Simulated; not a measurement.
Input and output of a single-point calculation on WTe₂ (2H monolayer) (a PAW code, HSE06). The cell was relaxed with r2SCAN and then strained (in-plane biaxial -4.0 %), with the atoms relaxed again with r2SCAN; k points keep the names of the unstrained zone.

The input:
```yaml
crystal:
  lattice:
    - [3.4179593057, 0.0, 0.0]
    - [-1.7089796528, 2.9600395878, 0.0]
    - [0.0, 0.0, 31.6987057624]
  atoms:
    - { symbol: W, position: [0.3333333333, 0.6666666667, 0.2839232639] }
    - { symbol: Te, position: [0.6666666667, 0.3333333333, 0.3422738145] }
    - { symbol: Te, position: [0.6666666667, 0.3333333333, 0.2255727133] }
  periodic: [true, true, false]
kpoints:
  mp_grid: { grid: [6, 6, 1] }
  band_path:
    path:
      - [0.0, 0.0, 0.0]
      - [0.5, 0.0, 0.0]
      - [0.3333333333, 0.3333333333, 0.0]
      - [0.1875, 0.1875, 0.0]
    npoints: 1
hamiltonian:
  xc: hse06
scf:
  occupations: { method: fixed }
  n_extra_bands: 4
output:
  forces: true
  stress: true
  eigenvalues: true
```

Wall time 28 s on 1 × NVIDIA H100 80GB HBM3 with 2 threads of AMD EPYC 7R13 Processor (Zen 3), on a shared host, load about 2.3 per core; peak host memory 3.6 GiB.

Task: What will the output look like, and what does it show?

Result: What the program printed (shortened):
```
Pseudopotential: W, paw, valence charge 14, recommended cutoff 420 eV (normal)
Pseudopotential: Te, paw, valence charge 16, recommended cutoff 420 eV (normal)
Functional definition: HSE06
Crystal: 3 atoms, lattice volume = 320.705 Å³
Basis set: ecut = 420 eV, 6261 PW (Γ)
Bands: 27, of which v1, the nominal top of the filled ones, is band 23 counted from 1 (22 counted from 0)
Symmetry: 12 space group operations
Space group: P-6m2 (ITA 187)
k-points: 7 of 36 (time reversal used)
Exchange kernel: α = 0.2500, screened, ω = 0.2079 Å⁻¹, Wigner–Seitz truncation, v(0) = 1045.7776 eV·Å³, q-mesh 6×6×1
hybrid outer 1: dexx = +7.903e-3 eV, tail = 1.09e-4 eV
hybrid outer 2: dexx = +8.984e-7 eV, tail = 1.46e-8 eV, Δε = 2.26e-3 eV, ΔF = 3.40e-3 eV/Å
Free energy (F): -24354.700642 eV
Fermi energy:    -4.896931 eV
--- Forces (eV/Å), atoms counted from 1 ---
  atom   1  W       0.00000      0.00000      0.00000
  atom   2  Te      0.00000      0.00000    -0.22228
  atom   3  Te      0.00000      0.00000      0.22228
--- 2D stress c σ (N/m, compression-positive) ---
        3.420073       0.000000       0.000000
        0.000000       3.420073       0.000000
        0.000000       0.000000       0.000000
  P = ½ c Tr σ = 3.4201 N/m
--- Band table (eV; the first three rows and the last of 7) ---
  k-point 0: bands = […, -7.6756, -6.7920, -6.7920, -5.8873, -5.6544, -5.6544, -0.7675, -0.7675, -0.5673, -0.4745]
  k-point 1: bands = […, -8.0806, -7.9146, -6.3617, -6.2788, -6.1355, -5.8944, -2.3301, -1.7579, -1.3189, -0.3831]
  k-point 2: bands = […, -9.5758, -9.5191, -7.2230, -7.1266, -6.3999, -5.5078, -2.8262, -2.1796, -1.3561, -0.0627]
  k-point 6: bands = […, -10.5816, -9.7565, -8.8620, -8.5340, -7.3217, -4.8969, -2.8894, -2.5399, -1.1203, -0.0720]
```
Only the leading digits can be foreseen; the rest is this run's record.

The rows of the band table are 0: (0, 0, 0) = Γ, 1: (0, 1/6, 0), 2: (0, 1/3, 0), 6: (1/3, 1/3, 0) = K.

bands.tsv, columns around the gap (it counts bands from 0):
```tsv
# k_distance	band_18	band_19	band_20	band_21	band_22	band_23	band_24	band_25	band_26
# fermi_ev = -4.896931
# [0, 0, 0] at k_distance = 0.000000
# [0.5, 0, 0] at k_distance = 1.061335
# [0.3333333333, 0.3333333333, 0] at k_distance = 1.674097
# [0.1875, 0.1875, 0] at k_distance = 2.210263
# levels_relative_to = fermi_ev
0.000	-1.895	-1.895	-0.990	-0.757	-0.757	4.129	4.129	4.330	4.422
1.061	-4.228	-2.713	-2.418	-1.299	-0.291	2.688	2.723	4.059	4.130
1.674	-4.860	-3.965	-3.637	-2.425	0.000	2.007	2.357	3.777	4.825
2.210	-4.128	-3.404	-2.309	-1.525	-0.533	1.608	2.811	2.886	4.550
```
In order the rows are Γ, M, K, Γ–K (0.56).

HSE06 gives an indirect gap of 1.61 eV, from K to Γ–K (0.56 of the way from Γ); the least direct gap is 2.01 eV at K. Edges are sought over the mesh and the listed points. With the atoms held, the mean in-plane stress is +3.4 N/m (compression positive). The stress of a hybrid is loosely converged here. The largest force is 0.22 eV/Å.

The values are computed, spin-unpolarised, and not measurements.

No spin-orbit coupling is included; it can move band edges with weight on the heavy atoms by tenths of an eV.

The meshes of the hybrids are coarse, so their gaps aren't converged to the digits shown.
